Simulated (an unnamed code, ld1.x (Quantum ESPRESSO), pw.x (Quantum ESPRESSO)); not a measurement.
From atom to crystal: RRKJ potential for Li (Z = 3)

| Item | Value |
| --- | --- |
| Element | lithium |
| Generator | ld1.x (Quantum ESPRESSO) 7.5 |
| Type | norm-conserving RRKJ (Kleinman–Bylander form) |
| Functional | PBE |
| Relativity | scalar-relativistic |
| Frozen core | [He] |
| Valence charge | 1 |
| Reference configuration | 2s1 2p0 |
| Partial waves | 2s (bound): rc 3.20 bohr; 3d channel at 0.35 Ry: rc 3.25 bohr; 2p (bound, empty): rc 4.20 bohr |
| Local potential | the p channel |
| Core correction | none |
| rho0 | 0.02 |

Crystal test: fcc Li in pw.x 7.5, no spin, 13³ k-points, Fermi–Dirac smearing 0.01 Ry, cutoffs 35/140 Ry. The reference is all-electron LAPW (unnamed code) with the same functional, mesh and smearing; V0 and B0 come from Birch–Murnaghan fits to the pressures at five volumes. Errors are pseudo minus all-electron; Δ is the rms difference of the E(V) curves that follow from these fits, minima aligned, over ±6 % about the mean V0. Mesh and smearing are coarse, so the numbers serve the comparison and aren't converged zero-temperature values; the lattice is a test structure that the element need not adopt.

```
V (Å³/atom)  P all-electron (GPa)  P pseudo (GPa)
     19.331                  0.71           -0.31
     19.839                  0.31           -0.58
     20.348                 -0.05           -0.82
     20.857                 -0.37           -1.04
     21.365                 -0.66           -1.24
```

All-electron: a0 = 4.329 Å (V0 = 20.28 Å³/atom), B0 = 13.7 GPa.

Pseudopotential: mean pressure error (GPa): -0.79. The pressure does not cross zero within the volumes sampled, so no fit is given. The largest radius (4.20 bohr) exceeds half the bond length (2.90 bohr), so the spheres overlap, which is one possible source of error among others. This is a poor potential for the solid.

Task: At the middle volume, how do free energy and pressure move when the wave cutoff is lowered (ecutrho kept at four times it)?

Result:

```csv
cutoff (Ry),shift of F (meV/atom),shift of P (GPa)
16,+4.5,-0.30
21,+0.4,+0.01
28,+0.1,+0.00
```

The run at the middle volume (84 k-points, 6 iterations) took about 3.8 s on one core of a shared host (Neoverse-V1, 64 threads, 495 GiB, load 33).
